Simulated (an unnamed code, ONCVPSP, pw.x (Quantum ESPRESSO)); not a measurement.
From atom to crystal: ONCV potential for H (Z = 1)

H, optimised norm-conserving Vanderbilt (ONCV), made with ONCVPSP 4.0.1.1 (patched build) (LDA (Perdew-Wang 92), scalar-relativistic). Core none, reference 1s1. Waves: 1s: rc 1.25 bohr, ncon 4, nbas 8, qcut 5.5 1/bohr, local; p scattering state at 0.12 Ha: rc 1.35 bohr, ncon 3, nbas 6, qcut 7.1 1/bohr, 1 projector. Local part: the s channel. Core correction: none.

Crystal test: fcc H in pw.x 7.5, no spin, 18³ k-points, Fermi–Dirac smearing 0.01 Ry, cutoffs 70/280 Ry. The reference is all-electron LAPW (unnamed code) with the same functional, mesh and smearing; V0 and B0 come from Birch–Murnaghan fits to the pressures at five volumes. Errors are pseudo minus all-electron; Δ is the rms difference of the E(V) curves that follow from these fits, minima aligned, over ±6 % about the mean V0. Mesh and smearing are coarse, so the numbers serve the comparison and aren't converged zero-temperature values; the lattice is a test structure that the element need not adopt.

All-electron: a0 = 2.267 Å (V0 = 2.91 Å³/atom), B0 = 114.7 GPa.

Task: How far does the potential miss the all-electron equation of state?

Result: mean pressure error (GPa): +1.35; a0 (Å): 2.276; a0 error (%): +0.39; B0 error (%): -0.3; Δ (meV/atom): 0.8.

```
V (Å³/atom)  P all-electron (GPa)  P pseudo (GPa)
      2.769                  6.24            7.80
      2.842                  2.89            4.33
      2.915                 -0.13            1.22
      2.988                 -2.84           -1.59
      3.061                 -5.28           -4.12
```

Task: At the middle volume, how do free energy and pressure move when the wave cutoff is lowered (ecutrho kept at four times it)?

Result:

```
cutoff (Ry)  shift of F (meV/atom)  shift of P (GPa)
         32                   +4.9             -0.67
         42                   +2.4             +0.22
         56                   +1.1             -0.12
```

The run at the middle volume (195 k-points, 3 iterations) took about 2.6 s on one core of a shared host (Neoverse-V1, 32 threads, 247 GiB, load 10).
